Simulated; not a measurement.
**FeBiO$_{3}$: settings compared**

Launch command:

```bash
dft run input.yaml --threads 1 --pin off --max-ram 2560MiB --backend cpu --events-out ev --progress --plain --runs-dir out
```

Input:

```yaml
crystal:
  lattice:
    - [4.07579216, 0.0, 0.0]
    - [0.0, 4.07579216, 0.0]
    - [0.0, 0.0, 4.07579216]
  atoms:
    - { symbol: Fe, position: [0.0, 0.0, 0.0], spin: 3.9 }
    - { symbol: O, position: [0.5, 0.0, 0.0] }
    - { symbol: O, position: [0.0, 0.5, 0.0] }
    - { symbol: O, position: [0.0, 0.0, 0.5] }
    - { symbol: Bi, position: [0.5, 0.5, 0.5] }
kpoints:
  mp_grid: { grid: [5, 5, 5], shift: [0, 0, 0] }
magnetization:
  spin_polarized: true
scf:
  occupations: { method: fermi_dirac }
hamiltonian:
  pseudopotentials: { kind: paw }
  xc: pbe
  hubbard:
    projectors: all-electron-ortho-atomic
    sites: [{ species: Fe, l: d, u_eff: 3.05 }]
basis:
  ecutwfc: 420
output:
  forces: true
  stress: true
  eigenvalues: true
  write_density: true
  write_potential: true
  elf: true
  volumetric_format: npy
relax:
  max_steps: 40
  cell: {}
```

Origin of the cell: a known structure type with other elements, at an estimated volume, so it need not be a known compound.

The smearing width isn't typed, so it takes its default of 0.1 eV.

Output of this run (shortened):

```
SCF iter   1: F=—  HF=-18576.578793 eV  Δρ=1.16e-1  dr2=2.00e1  dr2_m=8.38e-1  M=3.638 μB ∫|m|=3.638 μB
SCF iter   2: F=—  HF=-18575.332850 eV  Δρ=7.44e-2  dr2=3.71e0  dr2_m=1.33e0  M=4.716 μB ∫|m|=4.716 μB  defer=21
SCF iter   3: F=—  HF=-18574.779585 eV  Δρ=2.05e-2  dr2=1.02e0  dr2_m=6.35e-3  M=4.731 μB ∫|m|=4.732 μB  defer=9
SCF iter   4: F=—  HF=-18574.881720 eV  Δρ=1.80e-2  dr2=3.04e-1  dr2_m=3.76e-2  M=4.490 μB ∫|m|=4.493 μB  defer=4
SCF iter   5: F=—  HF=-18574.996750 eV  Δρ=2.38e-2  dr2=5.07e-1  dr2_m=7.45e-2  M=4.805 μB ∫|m|=4.809 μB  defer=4
[… 6 lines left out …]
SCF iter  12: F=—  HF=-18575.051743 eV  Δρ=7.76e-5  dr2=8.56e-6  dr2_m=1.31e-6  M=4.922 μB ∫|m|=4.928 μB  defer=4
SCF iter  13: F=—  HF=-18575.051742 eV  Δρ=3.87e-5  dr2=2.29e-6  dr2_m=1.83e-7  M=4.921 μB ∫|m|=4.928 μB  defer=4
SCF iter  14: F=-18575.051742 eV  HF=-18575.051742 eV  Δρ=8.20e-6  dr2=8.97e-8  dr2_m=5.00e-9  M=4.922 μB ∫|m|=4.928 μB
SCF iter  15: F=-18575.051742 eV  HF=-18575.051742 eV  Δρ=2.20e-6  dr2=2.35e-9  dr2_m=9.29e-10  M=4.922 μB ∫|m|=4.928 μB
SCF iter  16: F=-18575.051742 eV  HF=-18575.051742 eV  Δρ=9.34e-7  dr2=6.73e-10  dr2_m=1.20e-10  M=4.922 μB ∫|m|=4.928 μB
relax step   1: F+E_penalty+E_count = -18575.051742 eV  Δ(F+E_penalty+E_count) = +0.000e0 eV  max|allowed force component| = 0.0 eV/Å  Δτ_max = 0.0000 Å  P = -12.225 GPa  Ω = 67.707 Å³  (16 S […]
relax step   2: F+E_penalty+E_count = -18575.325699 eV  Δ(F+E_penalty+E_count) = -2.740e-1 eV  max|allowed force component| = 0.0 eV/Å  Δτ_max = 0.0000 Å  P = -1.088 GPa  Ω = 61.856 Å³  energ […]
relax step   3: F+E_penalty+E_count = -18575.329580 eV  Δ(F+E_penalty+E_count) = -3.881e-3 eV  max|allowed force component| = 0.0 eV/Å  Δτ_max = 0.0000 Å  P = -0.054 GPa  Ω = 61.338 Å³  energ […]
relax step   4: F+E_penalty+E_count = -18575.329691 eV  Δ(F+E_penalty+E_count) = -1.117e-4 eV  max|allowed force component| = 0.0 eV/Å  Δτ_max = 0.0000 Å  P = -0.004 GPa  Ω = 61.311 Å³  energ […]
relax step   5: F+E_penalty+E_count = -18575.314849 eV  Δ(F+E_penalty+E_count) = +1.484e-2 eV  max|allowed force component| = 0.0 eV/Å  Δτ_max = 0.0000 Å  P = -0.402 GPa  Ω = 61.311 Å³  stress off target by 4.02e-1 GPa […]
relax step   6: F+E_penalty+E_count = -18575.315965 eV  Δ(F+E_penalty+E_count) = -1.116e-3 eV  max|allowed force component| = 0.0 eV/Å  Δτ_max = 0.0000 Å  P = +0.038 GPa  Ω = 61.093 Å³  energ […]
relax step   7: F+E_penalty+E_count = -18575.315101 eV  Δ(F+E_penalty+E_count) = +8.645e-4 eV  max|allowed force component| = 0.0 eV/Å  Δτ_max = 0.0000 Å  P = +0.018 GPa  Ω = 61.093 Å³  stress off target by 1.84e-2 GPa […]
SCF 1 converged in 23 iterations: F = -18575.315101 eV  dr2 = 3.22e-9
a single-point calculation of the run's input, under the relaxation's own `scf.mixing.negative_modes` where the relaxation goes by `scf.lower_state_search: light` itself or types `scf.max_ite […]
SCF converged after 7 iterations
Magnetization: 4.6034 μB (26.8017 up, 22.1983 down)
Absolute magnetization: 4.6135 μB (∫|ρ↑−ρ↓|, with the PAW one-centre terms)
Spin contamination: 0.0675 ħ² per cell (⟨S²⟩ above its minimum at these occupations)
Per-site moments (μB) at R_I (Å): [(3.731478, 0.812314), (0.157380, 0.812314), (0.157380, 0.812314), (0.157380, 0.812314), (0.001165, 1.148785)]
Free energy (F): -18575.315101 eV
Harris-Foulkes:  -18575.315101 eV  (|F-HF|=1.46e-11)
Internal energy: -18575.251670 eV  (E = F + TS)
E sigma→0 (E₀):  -18575.283385 eV
Entropy (-TS):   -0.063431 eV (-12.686 meV/atom)
Fermi energy:    13.033470 eV
--- Per-component energies (eV) ---
  E_band       = -359.577581
  E_kinetic    = 1157.841555
  E_local      = -4844.190513  (includes V_loc(G=0)·N_el)
  E_nonlocal   = 932.426018
  E_hartree    = 1831.484713
  E_xc         = -487.967517
  E_vxc        = -574.776283  (∫ρ·V_xc dr)
  E_hubbard    = 1.309936  (on-site DFT+U / exact-exchange correction)
  E_vhub       = -6.351213  (the Hubbard potential's part of the band-sum identity)
  E_paw        = -12501.411812  (= ΣΔE_a)
  E_vpaw       = -687.504122  (= ΣTr[D̂ρ^β])
  E_aug_tail   = 0.007654  (compensation charges beyond the density's cutoff)
  E_ewald      = -4664.751702
  E_smearing   = -0.063431  (= −TS)
  Σ components = -18575.315101   (vs F -18575.315101, Δ=0.00e0)
--- Forces (eV/Å), atoms counted from 1 ---
  atom   1  Fe    -0.000000     0.000000    -0.000000
  atom   2  O     -0.000000     0.000000    -0.000000
  atom   3  O     -0.000000    -0.000000     0.000000
  atom   4  O      0.000000     0.000000     0.000000
  atom   5  Bi     0.000000    -0.000000    -0.000000
  max |Σ_I F_I| component: 0.0 eV/Å
--- Stress (GPa, compression-positive) ---
        0.018407       0.000000       0.000000
        0.000000       0.018407       0.000000
        0.000000       0.000000       0.018407
  P = ⅓ Tr σ = 0.0184 GPa (0.184 kbar)
--- Relaxed structure (5 steps of the walk, 5 accepted, 2 SCFs on fresh bases) ---
  F+E_penalty+E_count = -18575.315101 eV   max|allowed force component| = 0.0 eV/Å   (the final SCF, on the basis selected at the relaxed cell)
  cell:  # Å, volume = 61.0927 Å³
    - [3.938491, 0.0, 0.0]
    - [0.0, 3.938491, 0.0]
    - [0.0, 0.0, 3.938491]
  atoms:
    - { symbol: Fe, position: [0.0, 0.0, 0.0] }
    - { symbol: O, position: [0.5, 0.0, 0.0] }
    - { symbol: O, position: [0.0, 0.5, 0.0] }
    - { symbol: O, position: [0.0, 0.0, 0.5] }
    - { symbol: Bi, position: [0.5, 0.5, 0.5] }
```

The same input was run again with these changes:

1. `scf.lower_state_search` default → standard; `hamiltonian.dispersion` default → d3bjatm
2. `kpoints.mp_grid.shift` [0, 0, 0] → [0.5, 0.5, 0.5]; `scf.convergence.dr2_threshold` default → 1.0e-08
3. `crystal.symmetry` default → { detect: false }; `scf.occupations.method` fermi_dirac → methfessel_paxton; `scf.occupations.width` default → 0.001
4. `basis.ecutwfc` 420 → 30; `scf.max_iter` default → 50

```csv
run,end,SCF iterations,volume (Å³/atom),max force component (eV/Å),moment (μB),ΔE(σ→0) (meV/atom)
base,converged,83,12.22,0.000,4.60,0
1,converged,78,11.95,0.000,4.42,–
2,converged,73,12.29,0.000,4.78,-6.41
3,cut by time,188,–,–,–,–
4,input refused,0,–,–,–,–
```

Energies are compared only where functional, datasets, charge and starting cell are the same.

Caveats of the base run: no spin-orbit coupling, though heavy elements are present; one start, so the magnetic state may not be the lowest; the end state was compared with a single point and may differ; the k mesh is coarse if the cell is a metal; the relaxation held the start's symmetry, so the end may be a saddle point.

Run 1: the relaxed geometry lies near a switch of the dispersion coefficients.

The base run took 29 s on 1 thread of Arm Neoverse V2, on a shared host, peak memory 0.39 GiB, from the program's own first density.
